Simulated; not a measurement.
Elements on the sites of an ideal fcc lattice, at a guessed lattice constant:

```yaml
crystal:
  lattice:
    - [-5.53708, 3.69138, 1.84569]
    - [5.53708, 3.69138, -1.84569]
    - [-1.84569, -3.69138, -5.53708]
  atoms:
    - { symbol: Al, position: [0.05000, 0.35000, 0.90000] }
    - { symbol: Al, position: [0.25000, 0.75000, 0.50000] }
    - { symbol: Al, position: [0.65000, 0.55000, 0.70000] }
    - { symbol: Al, position: [0.85000, 0.95000, 0.30000] }
    - { symbol: Al, position: [0.50000, 0.50000, 0.00000] }
    - { symbol: Mn, position: [0.10000, 0.70000, 0.80000] }
    - { symbol: Mn, position: [0.30000, 0.10000, 0.40000] }
    - { symbol: Mn, position: [0.40000, 0.80000, 0.20000] }
    - { symbol: Mn, position: [0.80000, 0.60000, 0.40000] }
    - { symbol: Mn, position: [0.90000, 0.30000, 0.20000] }
    - { symbol: Fe, position: [0.55000, 0.85000, 0.90000] }
    - { symbol: Fe, position: [0.60000, 0.20000, 0.80000] }
    - { symbol: Fe, position: [0.70000, 0.90000, 0.60000] }
    - { symbol: Fe, position: [0.35000, 0.45000, 0.30000] }
    - { symbol: Fe, position: [0.75000, 0.25000, 0.50000] }
    - { symbol: Co, position: [0.15000, 0.05000, 0.70000] }
    - { symbol: Co, position: [0.20000, 0.40000, 0.60000] }
    - { symbol: Co, position: [0.00000, 0.00000, 0.00000] }
    - { symbol: Co, position: [0.45000, 0.15000, 0.10000] }
    - { symbol: Co, position: [0.95000, 0.65000, 0.10000] }
```

Cell and atoms were relaxed without symmetry on coarser meshes and computed once more. Theory: DFT PBE, scalar-relativistic, plane waves, PAW.

Plane waves to 420 eV, a k mesh through Γ of 3×4×4 on the computed 20-atom cell and Gaussian smearing (0.10 eV); collinear spin from starting moments 0 0 0 0 0 -2.67 -2.73 2.57 -2.72 2.41 2.1 2.07 2.34 2.28 2 0.24 0.76 0.98 0.31 0 μB.

The relaxation ran on 3×3×2 (shifted) k points with a smearing of 0.1 eV, from sites shaken by 0.02 Å.

Q: What does the relaxation give?

A: A volume of 11.92 Å³/atom and no gap on the mesh. The atoms leave their sites by 0.09 Å (root mean square) and 0.15 Å at most, and the cell stretches by up to 0.5 % at fixed volume. One magnetic start was tried.

```
CELL_PARAMETERS angstrom
-5.46871 3.63230 1.81031
5.45198 3.60032 -1.79655
-1.81882 -3.62244 -5.43838
ATOMIC_POSITIONS crystal
Al 0.03508 0.33727 0.89669
Al 0.24422 0.73958 0.49335
Al 0.66125 0.56596 0.71411
Al 0.86859 0.97030 0.30845
Al 0.49225 0.48339 0.99891
Mn 0.11767 0.71474 0.82021
Mn 0.30873 0.09989 0.39348
Mn 0.40178 0.80528 0.19492
Mn 0.79223 0.59850 0.39992
Mn 0.87915 0.30258 0.19465
Fe 0.55912 0.86760 0.90020
Fe 0.58711 0.19063 0.78492
Fe 0.69845 0.90030 0.59989
Fe 0.34068 0.43729 0.30291
Fe 0.75448 0.26304 0.50163
Co 0.15032 0.03370 0.69954
Co 0.20953 0.40842 0.61081
Co 0.01345 0.00470 0.99913
Co 0.45146 0.14985 0.10517
Co 0.94807 0.65457 0.10398
```

The k mesh is coarse.

Cost: 2 runs of about 66 core-minutes in all (earlier runs that led there not counted), on Arm Neoverse V2 (shared hosts).